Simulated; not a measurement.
Structure search: one Mg3BeTe4 candidate

Theory: DFT PBE, scalar-relativistic, plane waves, PAW. Cutoff 420 eV, Gaussian smearing, Γ-centred meshes. Cell and atoms relax first on a coarse mesh, the cell is then made exact in the group found at 0.06 to 0.08 Å, and last on a converged mesh; the steps can't lower the symmetry of their start. No spin polarisation.

The guess for Mg3BeTe4 was proposed by analogy with related compounds (Pmn2_1, No. 31). Its size is a guess.

```yaml
crystal:
  lattice:
    - [8.80000, 0.00000, 0.00000]
    - [0.00000, 7.62000, 0.00000]
    - [0.00000, 0.00000, 7.18000]
  atoms:
    - { symbol: Mg, position: [0.25000, 0.66700, 0.50000] }
    - { symbol: Mg, position: [0.75000, 0.66700, 0.50000] }
    - { symbol: Mg, position: [0.00000, 0.16700, 0.50000] }
    - { symbol: Mg, position: [0.25000, 0.33300, 0.00000] }
    - { symbol: Mg, position: [0.75000, 0.33300, 0.00000] }
    - { symbol: Mg, position: [0.50000, 0.83300, 0.00000] }
    - { symbol: Be, position: [0.00000, 0.83300, 0.00000] }
    - { symbol: Be, position: [0.50000, 0.16700, 0.50000] }
    - { symbol: Te, position: [0.00000, 0.83300, 0.36000] }
    - { symbol: Te, position: [0.00000, 0.15500, 0.88000] }
    - { symbol: Te, position: [0.50000, 0.16700, 0.86000] }
    - { symbol: Te, position: [0.50000, 0.84500, 0.38000] }
    - { symbol: Te, position: [0.24500, 0.33800, 0.37500] }
    - { symbol: Te, position: [0.75500, 0.33800, 0.37500] }
    - { symbol: Te, position: [0.25500, 0.66200, 0.87500] }
    - { symbol: Te, position: [0.74500, 0.66200, 0.87500] }
```

Formation energies are uncorrected and refer to the elements' standard structures at the same level.

Problem. What does it relax into?

Solution. The symmetry stays Pmn2_1 (No. 31). The volume per atom grows by 3.6 %, from 30.1 to 31.2 Å³. The shortest distance goes from 2.58 Å (Be–Te) to 2.47 Å (Be–Te). Conventional cell: a = 8.904 Å, b = 7.702 Å, c = 7.276 Å. Mg on a site of symmetry 1 is surrounded by 4 Te at 2.79–2.82 Å; Mg on a site of symmetry m is surrounded by 4 Te at 2.81–2.85 Å; Be has 4 Te at 2.47–2.49 Å; around Te on a site of symmetry m lie 1 Be at 2.47 Å and 3 Mg at 2.79–2.81 Å; Te on a second site of symmetry m has 1 Be at 2.47 Å and 3 Mg at 2.81–2.83 Å; 1 more site not described.

```
Mg Be Te
1.0
     8.90382    0.00000    0.00000
     0.00000    7.70227    0.00000
     0.00000    0.00000    7.27582
Mg Be Te
6 2 8
Cartesian
  2.2471 5.1654 3.6335
  6.6567 5.1654 3.6335
  0.0000 1.2043 3.6133
  2.2048 2.5368 7.2714
  6.6990 2.5368 7.2714
  4.4519 6.4980 7.2512
  0.0000 6.3905 7.2693
  4.4519 1.3117 3.6314
  0.0000 6.3464 2.4647
  0.0000 1.0151 6.4355
  4.4519 1.3558 6.1027
  4.4519 6.6872 2.7976
  2.4157 2.4752 2.8093
  6.4881 2.4752 2.8093
  2.0362 5.2271 6.4472
  6.8676 5.2271 6.4472
```

Problem. How does it come out in energy, and is it a metal?

Solution. The formation energy is −0.728 eV/atom and the gap on the 4×4×4 mesh of the 16-atom cell is 2.44 eV.

It lies below the elements, which doesn't yet make it stable against other compounds or structures.

The last run used Gaussian smearing of 0.02 eV. Spin–orbit coupling, which can matter for Te, is left out. Kohn–Sham gaps at this level usually fall short of measured ones. The missing spin–orbit coupling can work the other way here. The reference form of Te is held partly by dispersion forces, which this level lacks. A later test with randomly moved atoms came back to the same energy, though modes that don't fit the test's cell weren't probed.

Cost: of two of the runs behind this (PBE cell relaxation; inputs of 16 atoms), the shorter took 1.8 min of wall time and the longer 5.8 min, on one thread of Intel Xeon 6975P-C (Granite Rapids). Launch command: `dft run input.yaml --threads 1 --pin off --max-ram 2560MiB --backend cpu --events-out ev --progress --plain --runs-dir out`. The hosts were shared with other jobs. The program was a development build.
